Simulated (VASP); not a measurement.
Crystal: Pt2SeS.

```
CELL_PARAMETERS angstrom
4.41594 0.00000 0.00000
-2.20797 3.82432 0.00000
0.00000 0.00000 4.63674
ATOMIC_POSITIONS crystal
Pt 0.33333 0.66667 0.00000
Pt 0.66667 0.33333 0.00000
Se 0.00000 0.00000 0.00000
S 0.00000 0.00000 0.50000
```

The cell was built by a generator and needn't be a form met in nature.

```yaml
Program: VASP 6.6.1
Task: relaxation of cell and atoms
Functional: LDA
Potentials_or_basis: VASP PAW LDA potentials, release 64 (Pt, Se, S)
Cutoff: 600 eV
k_mesh: 7 × 7 × 6
Occupations: gaussian, width 0.05 eV
Spin: no spin polarisation
```

At the start: pressure 9.0 GPa; volume 19.58 Å³/atom.

Where does the relaxation end?

Over 7 steps the energy falls by 37.6 meV/atom and the volume is 21.08 Å³/atom (+7.7 %); space group P6/mmm (No. 191, to 0.05 Å).

Step by step:
| step | energy change (eV) | largest force (eV/Å) | pressure (GPa) | volume (Å³) |
| --- | --- | --- | --- | --- |
| 1 | 0.0000 | 0.0000 | 8.99 | 78.30 |
| 2 | 0.1065 | 0.0000 | -8.27 | 91.43 |
| 3 | -0.1372 | 0.0000 | 0.03 | 83.55 |
| 4 | -0.1373 | 0.0000 | 0.22 | 83.42 |
| 5 | -0.1498 | 0.0000 | 0.05 | 84.16 |
| 6 | -0.1501 | 0.0000 | -0.01 | 84.41 |
| 7 | -0.1502 | 0.0000 | 0.04 | 84.33 |

Final structure:
```
CELL_PARAMETERS angstrom
4.50132 0.00000 0.00000
-2.25066 3.89826 0.00000
0.00000 0.00000 4.80568
ATOMIC_POSITIONS crystal
Pt 0.33333 0.66667 0.00000
Pt 0.66667 0.33333 0.00000
Se 0.00000 0.00000 0.00000
S 0.00000 0.00000 0.50000
```

Cost: the LDA cell relaxation behind this (4 atoms in its input) took 3.9 min (wall time) on one MPI rank of Intel Xeon Platinum 8488C (Sapphire Rapids). Command: `mpirun -np 1 vasp_std > vasp.out`. The host was shared, so the time is rough.
